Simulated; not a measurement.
A relaxation computed with an electronic-structure code, from input to last step.

```yaml
crystal:
  lattice:
    - [-4.0062176349, 3.9786390272, -4.0054927486]
    - [3.9880710483, 3.9603974681, 4.0053977761]
    - [4.0070946524, -3.9785440547, -4.0062747937]
  atoms:
    - { symbol: Ag, position: [0.7479165715, 0.5001231521, 0.7458084327] }
    - { symbol: Ag, position: [0.746146029, 0.9989519575, 0.2464196701] }
    - { symbol: Ag, position: [0.5011630814, 0.2494685443, 0.2502008403] }
    - { symbol: Ag, position: [0.7501176974, 0.7472399354, 0.4998643062] }
    - { symbol: Ag, position: [0.0054531698, 0.9951095205, 0.9992815259] }
    - { symbol: Ag, position: [0.9985218999, 0.7494863269, 0.247655947] }
    - { symbol: Ag, position: [0.5046354785, 0.5039310221, 0.0089510972] }
    - { symbol: Ag, position: [0.2530439873, 0.7517650382, 0.0015785472] }
    - { symbol: Ir, position: [0.2591597425, 0.0104479731, 0.7360722941] }
    - { symbol: Ir, position: [0.0049115677, 0.2495323564, 0.7539552629] }
    - { symbol: Ir, position: [0.5065214784, 0.0066896114, 0.5185150123] }
    - { symbol: Ir, position: [0.2526751885, 0.2661721487, 0.5229643286] }
    - { symbol: Ir, position: [0.4741627071, 0.749571493, 0.72324715] }
    - { symbol: Ir, position: [0.0123353966, 0.4924378188, 0.4987133428] }
    - { symbol: Ir, position: [0.2260656136, 0.4885867106, 0.2474873341] }
    - { symbol: Ir, position: [0.7572450297, 0.2328673687, 0.9849897044] }
  symmetry: { detect: false }
basis:
  ecutwfc: 420
kpoints:
  mp_grid: { grid: [4, 4, 4] }
hamiltonian:
  xc: pbe
scf:
  occupations: { method: gaussian, width: 0.1 }
  lower_state_search: "off"
output:
  forces: true
  stress: true
  eigenvalues: true
relax:
  adjacent_minimum: "off"
  f_tol: 0.04
  max_steps: 25
  cell: { stress_tol: 0.3 }
```

```bash
dft run input.yaml --threads 4 --pin off --max-ram 9216MiB --backend cpu --events-out ev --progress --plain --runs-dir out
```

Theory: DFT PBE, scalar-relativistic, plane waves, PAW.

Of 4 frames 3 are shown, positions in Å and forces in eV/Å; the SCF threshold varies from step to step. Steps run on the plane waves of an earlier cell, with a Pulay correction in the pressure. The basis is chosen afresh for the last frame, the zero of the energies, and at times for earlier ones too; energy and pressure can step there, also at an unchanged geometry. Where two frames share a geometry here, they differ by under 2 meV/atom and 0.3 GPa.

```xyz
16
Lattice="-4.0062 3.9786 -4.0055 3.9881 3.9604 4.0054 4.0071 -3.9785 -4.0063" Properties=species:S:1:pos:R:3:forces:R:3 pbc="T T T" step=1 free_energy_over_end_meV_per_atom=0.46 pressure_GPa=0.55
Ag    1.9867    1.9891   -3.9805   -0.0141    0.0003   -0.0126
Ag    1.9821    5.9445    0.0253    0.0147    0.0014   -0.0133
Ag   -0.0103    1.9865   -2.0106    0.0021    0.0013    0.0238
Ag    1.9779    3.9551   -2.0142    0.0442    0.0394   -0.0008
Ag    7.9509   -0.0130   -0.0394    0.0244    0.0085    0.0237
Ag   -0.0189    5.9557   -1.9898    0.0005    0.0003    0.0119
Ag    0.0239    3.9679   -0.0387   -0.0238   -0.0098    0.0253
Ag    1.9907    3.9778    1.9912   -0.0447   -0.0374   -0.0022
Ir    1.9529   -1.8560   -3.9451   -0.0831    0.0392   -0.0092
Ir    3.9966   -1.9919   -2.0407    0.0010   -0.0025   -0.0165
Ir    0.0752   -0.0212   -4.0794    0.1037   -0.0377   -0.1403
Ir    2.1448   -0.0212   -2.0411    0.0696   -0.0595    0.1125
Ir    3.9879    1.9777   -1.7945   -0.0007   -0.0029    0.0285
Ir    3.9129    0.0152   -0.0750   -0.1088    0.0419   -0.1361
Ir    2.0346    1.8498    0.0600    0.0797   -0.0382   -0.0056
Ir    1.8419    0.0162   -6.0466   -0.0648    0.0556    0.1108
16
Lattice="-4.0119 4.0045 -4.0219 3.9884 3.9809 4.0220 4.0116 -4.0046 -4.0216" Properties=species:S:1:pos:R:3:forces:R:3 pbc="T T T" step=2 free_energy_over_end_meV_per_atom=0.53 pressure_GPa=-0.98
Ag    1.9823    2.0017   -3.9916   -0.0102    0.0017    0.0371
Ag    1.9831    5.9757    0.0302    0.0092   -0.0045    0.0379
Ag   -0.0114    1.9983   -2.0121   -0.0003   -0.0010   -0.0191
Ag    1.9810    3.9858   -2.0235   -0.0365   -0.0217   -0.0088
Ag    7.9601   -0.0160   -0.0348   -0.0127   -0.0054   -0.0271
Ag   -0.0232    5.9907   -1.9914   -0.0007    0.0002   -0.0007
Ag    0.0171    3.9885   -0.0348    0.0122    0.0056   -0.0277
Ag    1.9846    3.9913    1.9978    0.0364    0.0209   -0.0073
Ir    1.9412   -1.8612   -3.9599    0.0527   -0.0093    0.0091
Ir    4.0003   -2.0067   -2.0560    0.0010    0.0015    0.0291
Ir    0.0849   -0.0232   -4.1153   -0.0836   -0.0038    0.0710
Ir    2.1515   -0.0352   -2.0390   -0.0171    0.0199   -0.0937
Ir    3.9884    1.9862   -1.8012    0.0011    0.0016    0.0121
Ir    3.9040    0.0149   -0.0936    0.0845    0.0017    0.0718
Ir    2.0475    1.8525    0.0619   -0.0524    0.0102    0.0098
Ir    1.8371    0.0264   -6.0607    0.0164   -0.0176   -0.0934
16
Lattice="-4.0025 3.9922 -4.0129 3.9829 3.9725 4.0129 4.0025 -3.9921 -4.0129" Properties=species:S:1:pos:R:3:forces:R:3 pbc="T T T" step=4 free_energy_over_end_meV_per_atom=0.00 pressure_GPa=0.14
Ag    1.9790    1.9958   -3.9813    0.0000   -0.0011    0.0040
Ag    1.9832    5.9625    0.0316    0.0001    0.0011    0.0040
Ag   -0.0104    1.9929   -2.0086   -0.0001   -0.0001   -0.0073
Ag    1.9767    3.9743   -2.0201   -0.0023   -0.0014   -0.0034
Ag    7.9437   -0.0140   -0.0390   -0.0054   -0.0004    0.0058
Ag   -0.0201    5.9752   -1.9876    0.0000    0.0000   -0.0039
Ag    0.0209    3.9802   -0.0389    0.0055    0.0004    0.0056
Ag    1.9855    3.9840    1.9927    0.0023    0.0013   -0.0034
Ir    1.9431   -1.8568   -3.9515    0.0060   -0.0159   -0.0038
Ir    3.9921   -1.9993   -2.0478   -0.0002    0.0001   -0.0019
Ir    0.0775   -0.0246   -4.1001   -0.0143    0.0143    0.0219
Ir    2.1476   -0.0314   -2.0389   -0.0140    0.0104    0.0006
Ir    3.9823    1.9831   -1.7968    0.0000    0.0000   -0.0367
Ir    3.9042    0.0182   -0.0873    0.0142   -0.0143    0.0217
Ir    2.0386    1.8504    0.0614   -0.0058    0.0159   -0.0038
Ir    1.8341    0.0250   -6.0517    0.0140   -0.0104    0.0006
```

Time: 3 min on 4 threads of Intel(R) Xeon(R) Platinum 8488C (Sapphire Rapids) (shared host), peak memory 1.9 GiB.

The k mesh is coarse. Spin–orbit coupling is left out, which can shift energies with elements as heavy as these.